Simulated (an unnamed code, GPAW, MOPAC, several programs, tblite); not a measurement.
# WTe₂ (2H monolayer) from semi-empirical methods to plane-wave DFT

WTe₂ (2H monolayer), relaxed with r2SCAN in the unnamed code, was computed with several methods. The sheet's in-plane cell has a = 3.560 Å, b = 3.560 Å (γ = 120.0°), and its outermost atoms lie 3.59 Å apart along the normal. W has 6 Te at 2.73 Å; Te has 3 W at 2.73 Å. No spin polarisation and no zero-point or thermal motion.

```cif
data_structure
_symmetry_space_group_name_H-M 'P 1'
_symmetry_Int_Tables_number 1
_cell_length_a 3.5604
_cell_length_b 3.5604
_cell_length_c 31.6987
_cell_angle_alpha 90.000
_cell_angle_beta 90.000
_cell_angle_gamma 120.000
_cell_volume 347.99
loop_
_atom_site_label
_atom_site_type_symbol
_atom_site_fract_x
_atom_site_fract_y
_atom_site_fract_z
_atom_site_occupancy
W1 W 0.33333 0.66667 0.28392 1
Te1 Te 0.66667 0.33333 0.34048 1
Te2 Te 0.66667 0.33333 0.22737 1
```
The sheet repeats along a and b alone.

Gaps and times are for a single point on this cell. Times are rough, from shared hosts (Arm Neoverse V2), and each method has its own mesh and cell size. PM7 (MOPAC) and PM6 (MOPAC): levels, charges or heat of formation failed a check of plausibility, so no values are given. PM6 (MOPAC), PM7 (MOPAC), GFN1-xTB (tblite), GFN2-xTB (tblite) treat a cluster of cells at its zone centre, which samples few k points: where these miss a band edge, the gap comes out too large for that reason alone. Gaps from k meshes are read at a limited set of points (mesh, symmetry points, PBE's band edges), so each method's own least gap may be somewhat smaller. xTB and the PM methods were fitted mostly to molecules, and can miss a solid's gap by electronvolts. Minimal bases can be far off for gaps. GLLB-SC's gap includes the derivative discontinuity. d marks a direct gap, i an indirect one (no mark: not told apart), a dash a value that wasn't computed or didn't pass its checks.

```csv
method,kind,gap (eV),atoms computed,processor time
PM7 (MOPAC),semi-empirical,–,27,
GFN1-xTB (tblite),tight binding,1.40,27,
GFN2-xTB (tblite),tight binding,0.63,27,
light PBE (260 eV and a coarse mesh),light plane-wave,1.02 d,3,4.5 s
PBE/single zeta (GPAW),small basis,1.12 d,3,
PBE,semilocal,1.02 d,3,21 s
PM6 (MOPAC),semi-empirical,–,27,
r2SCAN,semilocal,1.11 d,3,50 s
GLLB-SC (GPAW),model potential,1.39,3,
```

Against r2SCAN (1.11 eV) and with closed or daggered gaps left aside, the nearest gap at the points sampled is that of PBE/single zeta (GPAW) (+0.01 eV) and the farthest that of GFN2-xTB (tblite) (-0.48 eV). r2SCAN is only a yardstick of convenience: semilocal gaps usually lie below measured ones, which GLLB-SC and hybrids aim to mend.

No spin-orbit coupling is included; it can move band edges with weight on the heavy atoms by tenths of an eV.
